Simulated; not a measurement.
This guess for SiSnTe₃ is about to be relaxed.

```yaml
crystal:
  lattice:
    - [5.31539, 0.00000, 0.00000]
    - [-2.65769, 4.60326, 0.00000]
    - [0.00000, 0.00000, 7.17427]
  atoms:
    - { symbol: Si, position: [0.00000, 0.00000, 0.00000] }
    - { symbol: Sn, position: [0.00000, 0.00000, 0.50000] }
    - { symbol: Te, position: [0.46632, 0.00000, 0.50000] }
    - { symbol: Te, position: [0.00000, 0.46632, 0.50000] }
    - { symbol: Te, position: [0.53368, 0.53368, 0.50000] }
```

Theory: DFT PBE, scalar-relativistic, plane waves, PAW. Cutoff 420 eV, Gaussian smearing, Γ-centred meshes. Cell and atoms relax first on a coarse mesh and then on a finer one. In between, the cell is made exact in the group found at 0.06 Å. In metals the finer mesh still leaves noise of several meV/atom or more. The steps can't lower the symmetry of their start. No spin polarisation.

A guess keeps its type if space group and coordination stay and the shape of the cell changes little (axis ratios within about 15 %, angles within 6°); the volume may change.

Question: Will the relaxed cell still be of the starting type?

Answer: It doesn't keep its type. The symmetry stays P-62m (No. 189). The volume per atom grows by 11.5 %, from 35.1 to 39.1 Å³. The shortest distance goes from 2.48 Å (Sn–Te) to 2.66 Å (Si–Sn). The ratio c/a of the conventional cell changes by a factor of 0.61. Counting neighbours within 15 % of an atom's shortest distance, the start has Si 2, Sn 6, Te 6 and the end Si 2, Sn 5, Te 5. In detail, at the end Si has 2 Sn at 2.66 Å; Sn is surrounded by 2 Si at 2.66 Å, 3 Te at 2.93 Å and 3 Te at 3.58 Å; around Te lie 1 Sn at 2.93 Å and 4 Te at 3.30 Å.

```xyz
5
Lattice="6.5131 0.0000 0.0000 -3.2566 5.6405 0.0000 0.0000 0.0000 5.3271" Properties=species:S:1:pos:R:3 pbc="T T T"
Si    0.0000    0.0000    0.0000
Sn    0.0000    0.0000    2.6635
Te    2.9334    0.0000    2.6635
Te   -1.4667    2.5404    2.6635
Te    1.7899    3.1001    2.6635
```

Energies over the elements count from the elements' standard structures at the same level, with no fitted energy shifts. The references include grey tin.

Question: At what energy does it end?

Answer: +0.67 eV/atom. A positive value: parting into the elements would lower its energy.

The last run used a 6×6×8 mesh (in the run's order of axes) for its 5-atom cell and Gaussian smearing of 0.10 eV. These runs have no spin–orbit coupling, which can matter for Te. The reference form of Te is held partly by dispersion forces, which this level lacks. A structure relaxed within its symmetry needn't be a true minimum. Another cell of SiSnTe3 relaxed alike, in P4mm, lies 0.60 eV/atom lower, so this cell isn't the stable form at this level.

Wall-clock times with 5 atoms in the input, where recorded: PBE single point, 27 s; PBE cell relaxation (3 runs), 3.4 to 6.2 min each. They ran on one thread of Intel Xeon at 2.5 GHz (Skylake/Cascade Lake). Launch command: `dft run input.yaml --threads 1 --pin off --max-ram 2560MiB --backend cpu --events-out ev --progress --plain --runs-dir out`. This isn't a like-for-like benchmark. The hosts were shared, so the times are rough. The program was a development build.
